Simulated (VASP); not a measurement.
# Ti₇Al₈: saddle point by the improved dimer method

Ti₇Al₈, defect, 15 atoms in the cell. PBE, improved dimer method; PAW potentials Ti_sv, Al (PBE set).

Path: a Ti atom hops into a neighbouring Ti vacancy; Atoms free in the vibrations (from 0): 0, 7, 9, 11, 13.

## Input

INCAR.step1:
```
SYSTEM = Ti7Al8
PREC = Accurate ; ENCUT = 300
EDIFF = 1E-7 ; ISMEAR = 1
SIGMA = 0.1 ; LREAL = .FALSE.
LASPH = .TRUE. ; NELM = 100
ALGO = Normal ; LWAVE = .FALSE.
LCHARG = .FALSE. ; ISYM = 0
KPAR = 8 ; IBRION = 2
NSW = 100 ; ISIF = 2
EDIFFG = -0.005 ; POTIM = 0.5
```

INCAR.step2, as INCAR.step1 but for:
```
- EDIFF = 1E-7
- EDIFFG = -0.005
+ EDIFF = 1E-6
+ EDIFFG = -0.02
```

INCAR.step3, as INCAR.step2 but for:
```
- IBRION = 2
- NSW = 100
- ISIF = 2
- POTIM = 0.5
+ IBRION = 44
+ NSW = 600
```

INCAR.step4, as INCAR.step3 but for:
```
- EDIFF = 1E-6
- IBRION = 44
- NSW = 600
- EDIFFG = -0.02
+ EDIFF = 1E-7
+ IBRION = 5
+ NFREE = 2
+ POTIM = 0.015
+ NSW = 1
```

KPOINTS:
```
k-points
0
Gamma
  3 3 3
```

POSCAR.step1:
```
Ti7Al8
1.0
    6.3581280000      0.0000000000      0.0000000000
    0.0000000000      6.3581280000      0.0000000000
    0.0000000000      0.0000000000      6.3581280000
Ti Al
7 8
Direct
    0.0000000000      0.0000000000      0.5000000000
    0.0000000000      0.5000000000      0.0000000000
    0.0000000000      0.5000000000      0.5000000000
    0.5000000000      0.0000000000      0.0000000000
    0.5000000000      0.0000000000      0.5000000000
    0.5000000000      0.5000000000      0.0000000000
    0.5000000000      0.5000000000      0.5000000000
    0.2500000000      0.2500000000      0.2500000000
    0.2500000000      0.2500000000      0.7500000000
    0.2500000000      0.7500000000      0.2500000000
    0.2500000000      0.7500000000      0.7500000000
    0.7500000000      0.2500000000      0.2500000000
    0.7500000000      0.2500000000      0.7500000000
    0.7500000000      0.7500000000      0.2500000000
    0.7500000000      0.7500000000      0.7500000000
```

POSCAR.step2:
```
Ti7Al8
1.0
    6.3581280000      0.0000000000      0.0000000000
    0.0000000000      6.3581280000      0.0000000000
    0.0000000000      0.0000000000      6.3581280000
Ti Al
7 8
Direct
    0.0000000000      0.0000000000      0.0000000000
    0.0000000000      0.5000000000      0.0000000000
    0.0000000000      0.5000000000      0.5000000000
    0.5000000000      0.0000000000      0.0000000000
    0.5000000000      0.0000000000      0.5000000000
    0.5000000000      0.5000000000      0.0000000000
    0.5000000000      0.5000000000      0.5000000000
    0.2500000000      0.2500000000      0.2500000000
    0.2500000000      0.2500000000      0.7500000000
    0.2500000000      0.7500000000      0.2500000000
    0.2500000000      0.7500000000      0.7500000000
    0.7500000000      0.2500000000      0.2500000000
    0.7500000000      0.2500000000      0.7500000000
    0.7500000000      0.7500000000      0.2500000000
    0.7500000000      0.7500000000      0.7500000000
```

POSCAR.step3:
```
Ti7Al8                                  
1.0
    6.3581280000      0.0000000000      0.0000000000
    0.0000000000      6.3581280000      0.0000000000
    0.0000000000      0.0000000000      6.3581280000
Ti Al
7 8
Direct
    0.0065194870      0.9913200738      0.2668206037
    0.9982216781      0.4988220101      0.0144039776
    0.9936539075      0.4995094840      0.5145925810
    0.5102122070      0.0007006549      1.0139846408
    0.4993475544     -0.0021110204      0.5139783582
    0.4987213183      0.5015645383      0.0089734019
    0.5029647531      0.4994210097      0.5223712680
    0.2677683142      0.2646096968      0.2617606786
    0.2375188135      0.2397869802      0.7771598525
    0.2619878812      0.7363855694      0.2665024341
    0.2352999960      0.7609870972      0.7738485579
    0.7389127583      0.2631916290      0.2654645818
    0.7530116135      0.2412983748      0.7680466983
    0.7319090098      0.7380133664      0.2655599966
    0.7605142727      0.7585197339      0.7711471058

    0.0000005873     -0.0000002100     -0.9592190891
    0.0000012490      0.0000011438      0.0685167231
   -0.0000004456      0.0000002550      0.0685161538
   -0.0000000776     -0.0000010969      0.0685170898
    0.0000002880      0.0000002298      0.0685142901
   -0.0000011715     -0.0000009765      0.0685159989
    0.0000002906     -0.0000019481      0.0685152983
    0.0004182494      0.0004246243      0.1106082336
    0.0004180985      0.0004248060      0.0264226670
    0.0004180098     -0.0004240748      0.1106081756
    0.0004180777     -0.0004240404      0.0264227616
   -0.0004183055      0.0004247788      0.1106081359
   -0.0004181932      0.0004247384      0.0264227203
   -0.0004183257     -0.0004242083      0.1106081244
   -0.0004183310     -0.0004240210      0.0264227166
```

POSCAR.step4:
```
Ti7Al8
1.0
    6.3581280000      0.0000000000      0.0000000000
    0.0000000000      6.3581280000      0.0000000000
    0.0000000000      0.0000000000      6.3581280000
Ti Al
7 8
Selective dynamics
Direct
    0.9998384494      0.9994189024      0.2669240354  T T T
    0.9971377031      0.4997951202      0.0225222187  F F F
    0.0024083655      0.4991959322      0.5114356744  F F F
    0.5024813315      0.9991802040      0.0224825259  F F F
    0.4969699250      0.9997595968      0.5114733768  F F F
    0.5015133216      0.4996360190      0.9517971049  F F F
    0.4980503558      0.4992728190      0.5820971778  F F F
    0.2895318553      0.2892138961      0.2642969458  T T T
    0.2096571819      0.2094093879      0.7705969902  F F F
    0.2895571000      0.7096987527      0.2648155872  T T T
    0.2096582693      0.7895557520      0.7698910047  F F F
    0.7100530604      0.2891785974      0.2691438823  T T T
    0.7898365842      0.2094156839      0.7640937180  F F F
    0.7100363170      0.7097379184      0.2696656888  T T T
    0.7898337444      0.7895506161      0.7633788058  F F F
```

POSCAR.step5:
```
Ti7Al8
1.0
    6.3581280000      0.0000000000      0.0000000000
    0.0000000000      6.3581280000      0.0000000000
    0.0000000000      0.0000000000      6.3581280000
Ti Al
7 8
Selective dynamics
Direct
    0.0000000166      0.9999998366      0.4999999705  T T T
    0.9999999558      0.4999999870      0.0000000579  F F F
    0.9999999590      0.4999998493      0.5000000522  F F F
    0.4999999880      0.0000002341      0.9999999536  F F F
    0.5000001332      0.0000000444      0.4999999807  F F F
    0.4999999267      0.5000000527      0.0000000300  F F F
    0.4999999480      0.5000000422      0.5000000146  F F F
    0.2396618082      0.2396614760      0.2396613625  T T T
    0.2396618049      0.2396614911      0.7603386216  F F F
    0.2396617993      0.7603385053      0.2396613657  T T T
    0.2396618182      0.7603384971      0.7603386172  F F F
    0.7603381982      0.2396614865      0.2396613761  T T T
    0.7603382087      0.2396614796      0.7603386063  F F F
    0.7603382230      0.7603385058      0.2396613638  T T T
    0.7603382123      0.7603385122      0.7603386274  F F F
```

Commands (each step's output is kept before the next begins):
```
cat potpaw_PBE.64/Ti_sv/POTCAR potpaw_PBE.64/Al/POTCAR > POTCAR
cp INCAR.step1 INCAR
cp POSCAR.step1 POSCAR
mpirun -np 8 vasp_std > vasp.out
cp INCAR.step2 INCAR
cp POSCAR.step2 POSCAR
mpirun -np 8 vasp_std > vasp.out
# the block under the positions in POSCAR is the starting axis: the straight line between the two relaxed ends
cp INCAR.step3 INCAR
cp POSCAR.step3 POSCAR
mpirun -np 8 vasp_std > vasp.out
# POSCAR: the saddle point
cp INCAR.step4 INCAR
cp POSCAR.step4 POSCAR
mpirun -np 8 vasp_std > vasp.out
# POSCAR: the relaxed minimum
cp POSCAR.step5 POSCAR
mpirun -np 8 vasp_std > vasp.out
```

## Result

- Barrier (eV): 0.535
- Barrier with zero-point energies (eV): 0.552
- Imaginary frequency (cm⁻¹): 96
- Imaginary modes at the saddle: 1
- Attempt frequency (THz): 1.1
- Force evaluations of the dimer: 56
- Largest force left (eV/Å): 0.0093

Vibrations (cm⁻¹; a negative value is imaginary):

| Mode | Minimum | Saddle |
|---|---|---|
| 1 | 317 | 379 |
| 2 | 306 | 379 |
| 3 | 306 | 357 |
| 4 | 284 | 353 |
| 5 | 282 | 296 |
| 6 | 280 | 296 |
| 7 | 269 | 274 |
| 8 | 269 | 269 |
| 9 | 215 | 257 |
| 10 | 201 | 242 |
| 11 | 201 | 236 |
| 12 | 197 | 236 |
| 13 | 164 | 144 |
| 14 | 151 | 144 |
| 15 | 151 | -96 |

Harmonic rate, classical:

| Temperature (K) | Jumps per second |
|---|---|
| 300 | 1.1e+03 |
| 600 | 3.5e+07 |
| 900 | 1.1e+09 |

The cell is TiAl (16 atoms) with one Ti atom missing.

Limits: the cell holds 15 atoms, so the vacancy or interstitial meets its own images and the barrier isn't that of a lone defect; the attempt frequency counts five atoms alone, the hopping one and four around it, while all others are held.

VASP 6.6.1 took 1746 s on 8 cores (Intel Xeon 6975P-C (Granite Rapids)), a shared host.
